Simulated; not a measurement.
# HfRh₃ (AuCu3-type structure)

**The experiment.** The Crystallography Open Database holds a cell as deposited of cubic HfRh3 (space group Pm-3m), temperature not stated (1959): a = 3.911 Å, 14.96 Å³/atom.

Method: PBE, scalar-relativistic; no spin polarisation; PAW, 420 eV, 10×10×10 k-mesh, Gaussian smearing of 0.05 eV. The datasets are the program's generated set soft_2.

```cif
data_structure
_symmetry_space_group_name_H-M 'Pm-3m'
_symmetry_Int_Tables_number 221
_cell_length_a 3.9457
_cell_length_b 3.9457
_cell_length_c 3.9457
_cell_angle_alpha 90.000
_cell_angle_beta 90.000
_cell_angle_gamma 90.000
_cell_volume 61.43
loop_
_atom_site_label
_atom_site_type_symbol
_atom_site_symmetry_multiplicity
_atom_site_Wyckoff_symbol
_atom_site_fract_x
_atom_site_fract_y
_atom_site_fract_z
_atom_site_occupancy
Hf1 Hf 1 a 0.00000 0.00000 0.00000 1
Rh1 Rh 3 c 0.00000 0.50000 0.50000 1
```

The start was a prototype's sites filled with these elements; the Crystallography Open Database holds the compound in this structure.

The cell above was scaled in volume, its shape and atoms being fixed by the lattice's symmetry. Energies are counted from the cell above.

The cell is relaxed to zero pressure at this level.

| V (Å³/atom) | ΔE (meV/atom) | P (GPa) |
| --- | --- | --- |
| 14.51 | 35.3 | 14.2 |
| 14.74 | 18.1 | 9.8 |
| 15.05 | 4.3 | 4.6 |
| 15.36 | 0.0 | 0.0 |
| 15.66 | 4.1 | -4.1 |
| 15.97 | 15.6 | -7.8 |
| 16.43 | ? | ? |
| 16.89 | 87.5 | -16.6 |

(1) Fill in the withheld row.

(2) What do the points give for the equilibrium volume, the bulk modulus and its pressure derivative (third-order Birch–Murnaghan)?

Answers:

(1) ΔE (meV/atom): 45.3, P (GPa): -12.6.

(2) V0 = 15.36 Å³/atom, B0 = 219 GPa, B0′ = 4.8.

B0·V0 = 219.0 GPa × 15.36 Å³ = 20.99 eV/atom sets the scale: near the minimum ΔE ≈ ½ B0 V0 x², with x = V/V0 − 1, and a pressure of 2.2 GPa squeezes the volume by about 1 %. At the ends of the curve: x = −5.5 % predicts 31.6 meV/atom and the run gives 35.3; x = +10.0 % predicts 105.1 meV/atom and the run gives 87.5. The lopsidedness is anharmonic: atoms resist being pushed together more than being pulled apart.

**Against experiment.** PBE gives 3.946 Å and 15.36 Å³/atom, +2.7 % in volume (+0.9 % in length) from the database's cell. PBE usually overestimates volumes by a few per cent. Spin–orbit coupling, left out, also moves the volume of such heavy elements' compounds.

Spin–orbit coupling, which matters for such heavy elements, is left out. The run is a metal.

Timing: 8 of the runs behind this (PBE single point; inputs of 4 atoms) took 3.2 to 24 s of wall time each (median 3.6 s), on 2 threads of Arm Neoverse V2. Launch command: `dft run input.yaml --threads 2 --pin off --max-ram 2662MiB --backend cpu --events-out ev --progress --plain --runs-dir out`. The hosts were shared, and the program was a development build.
